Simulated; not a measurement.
## A trial form of BC7

All numbers below come from an electronic-structure code, DFT PBE, scalar-relativistic, plane waves, PAW. Cutoff 420 eV, Gaussian smearing, Γ-centred meshes. Cell and atoms relax first on a coarse mesh, the cell is then made exact in the group found at 0.06 to 0.08 Å, and last on a converged mesh; the steps can't lower the symmetry of their start. No spin polarisation.

This trial cell of BC7 was written down by chemical analogy (P-43m, No. 215). Its size is a guess.

```
B C
1.0
     4.37116    0.00000    0.00000
     0.00000    4.37116    0.00000
     0.00000    0.00000    4.37116
B C
1 7
Direct
  0.00000 0.00000 0.00000
  0.50000 0.50000 0.00000
  0.75000 0.25000 0.75000
  0.25000 0.75000 0.75000
  0.00000 0.50000 0.50000
  0.25000 0.25000 0.25000
  0.75000 0.75000 0.25000
  0.50000 0.00000 0.50000
```

Formation energies are uncorrected and refer to the elements' standard structures at the same level.

Task: Describe the relaxed structure.

Result: The symmetry stays P-43m (No. 215). The volume per atom shrinks by 43.2 %, from 10.4 to 5.9 Å³. The shortest distance goes from 1.89 Å (B–C and C–C) to 1.56 Å (C–C). Conventional cell: a = 3.620 Å. Around B lie 4 C at 1.60 Å; C on a site of symmetry -42m is surrounded by 4 C at 1.56 Å; C on a site of symmetry 3m is surrounded by 3 C at 1.56 Å and 1 B at 1.60 Å.

```yaml
crystal:
  lattice:
    - [3.61972, 0.00000, 0.00000]
    - [0.00000, 3.61972, 0.00000]
    - [0.00000, 0.00000, 3.61972]
  atoms:
    - { symbol: B, position: [0.00000, 0.00000, 0.00000] }
    - { symbol: C, position: [0.50000, 0.50000, 0.00000] }
    - { symbol: C, position: [0.74521, 0.25479, 0.74521] }
    - { symbol: C, position: [0.25479, 0.74521, 0.74521] }
    - { symbol: C, position: [0.00000, 0.50000, 0.50000] }
    - { symbol: C, position: [0.25479, 0.25479, 0.25479] }
    - { symbol: C, position: [0.74521, 0.74521, 0.25479] }
    - { symbol: C, position: [0.50000, 0.00000, 0.50000] }
```

Task: Give its energy and gap.

Result: The formation energy is +0.27 eV/atom and the gap on the 8×8×8 mesh of the 8-atom cell is 0 eV (a metal).

The separate elements lie lower, so it is unstable against them.

The last run used Gaussian smearing of 0.10 eV. An odd number of electrons in the primitive cell allows no gap without spin; a larger cell or a magnetic state could open one. The reference form of C is held partly by dispersion forces, which this level lacks. Symmetry constrained the relaxation, so the result can be a saddle point. Another cell of the same search, in P6/mmm, lies 138 meV/atom lower, so this cell isn't the stable form at this level.

Wall-clock times, where recorded: PBE single point (2 runs, 8 atoms), 8.1 s each; PBE cell relaxation (3 runs, 8 to 16 atoms), 11 to 22 s each. They ran on one thread of Arm Neoverse V2. Launch command: `dft run input.yaml --threads 1 --pin off --max-ram 2560MiB --backend cpu --events-out ev --progress --plain --runs-dir out`. Each time covers all that its run computed. The hosts were shared, so the times are rough. The program was a development build.
